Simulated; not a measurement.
Level of theory: DFT PBE, scalar-relativistic, plane waves, PAW. Settings: cutoff 420 eV, Γ-centred meshes spaced at most about 0.3 Å⁻¹, and about 0.25 Å⁻¹ or finer for metals (2π included), Gaussian smearing. No spin polarisation.

These are static total energies at zero pressure.

Compare these two cells of CdGa2O2, each relaxed at this level.

A.

```yaml
crystal:
  lattice:
    - [3.10490, 0.00000, 0.00000]
    - [-1.55245, 2.68892, 0.00000]
    - [0.00000, 0.00000, 9.36513]
  atoms:
    - { symbol: Cd, position: [0.00000, 0.00000, 0.00000] }
    - { symbol: Ga, position: [0.66667, 0.33333, 0.73848] }
    - { symbol: Ga, position: [0.33333, 0.66667, 0.26152] }
    - { symbol: O, position: [0.33333, 0.66667, 0.65847] }
    - { symbol: O, position: [0.66667, 0.33333, 0.34153] }
```

B.

```yaml
crystal:
  lattice:
    - [3.10042, 0.00000, 0.00000]
    - [-1.55021, 2.68504, 0.00000]
    - [0.00000, 0.00000, 20.85341]
  atoms:
    - { symbol: Cd, position: [0.00000, 0.00000, 0.00000] }
    - { symbol: Cd, position: [0.00000, 0.00000, 0.50000] }
    - { symbol: Ga, position: [0.33333, 0.66667, 0.11743] }
    - { symbol: Ga, position: [0.66667, 0.33333, 0.61743] }
    - { symbol: Ga, position: [0.33333, 0.66667, 0.38256] }
    - { symbol: Ga, position: [0.66667, 0.33333, 0.88257] }
    - { symbol: O, position: [0.66667, 0.33333, 0.15357] }
    - { symbol: O, position: [0.33333, 0.66667, 0.65357] }
    - { symbol: O, position: [0.66667, 0.33333, 0.34643] }
    - { symbol: O, position: [0.33333, 0.66667, 0.84643] }
```

Question: Which would you expect to be lower, and how large is the difference?

Answer: They are level within the accuracy (2 meV/atom apart, with A the lower in these runs). A has space group P-3m1 (No. 164), 15.6 Å³/atom and no gap on its mesh; B has space group P6_3/mmc (No. 194), 17.4 Å³/atom and no gap. In A, around Cd lie 6 Ga at 3.04 Å and 6 Cd at 3.10 Å; around Ga lie 3 O at 1.94 Å and 3 Cd at 3.04 Å; O has 3 Ga at 1.94 Å. In B, around Cd lie 6 Ga at 3.03 Å and 6 Cd at 3.10 Å; around Ga lie 3 O at 1.94 Å and 3 Cd at 3.03 Å; O is surrounded by 3 Ga at 1.94 Å. Both come from invented guesses. The lowest form computed isn't among them: it has space group P-1 (No. 2), 18.3 Å³/atom and lies 59 meV/atom below the best shown.

The k mesh leaves some 4 meV/atom of noise in the energy of each metallic cell. Weakly bound directions are ill-defined at this level, which has no dispersion term (P-3m1, P6_3/mmc), and this can change margins and order among such cells. Cells relaxed within their symmetry can be saddle points. Some structure types and database cells were kept out of the candidates from the start, so a known form may be missing.
